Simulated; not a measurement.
**Hg, simple cubic: geometry optimisation**

These are results of DFT, PBE, plane waves (420 eV) with PAW, scalar-relativistic, not measurements.

k-point mesh 11×11×11, Fermi-Dirac smearing 0.1 eV, no spin polarisation. Cell and atoms relax.

Starting structure:

```yaml
crystal:
  lattice:
    - [2.9208326038, 0.0, 0.0]
    - [0.0, 2.9208326038, 0.0]
    - [0.0, 0.0, 2.9208326038]
  atoms:
    - { symbol: Hg, position: [0.0, 0.0, 0.0] }
hamiltonian:
  xc: pbe
  pseudopotentials:
    kind: paw
    paw:
      Hg: "pseudopotentials/Hg.paw"
basis:
  ecutwfc: 420
  fft_grid_basis: typed
kpoints:
  mp_grid: { grid: [11, 11, 11], shift: [0, 0, 0] }
magnetization:
  spin_polarized: false
scf:
  occupations: { method: fermi_dirac, width: 0.1 }
relax:
  max_steps: 60
  f_tol: 0.01
  cell: {}
```

Question: What cell does the relaxation end in?

Answer: Pm-3m with a = 3.094 Å; 29.63 Å³ per atom against 24.92 at the start (18.9 %).

Question: How much energy does the relaxation gain?

Answer: 64.7 meV per atom.

Path of the relaxation (the plane waves are chosen anew near the end, which can shift the energy a little):

```csv
step,E − E(final) (meV/atom),V (Å³/atom),P (GPa),max force (eV/Å)
0,64.68,24.918,5.81,0.000
1,2.68,28.638,0.63,0.000
2,1.33,29.165,0.29,0.000
3,0.99,29.629,0.04,0.000
4,0.00,29.629,0.04,0.000
```

Run time: the PBE relaxation behind this took 8 s (wall time) on one thread (processor not recorded). The program was a development build.
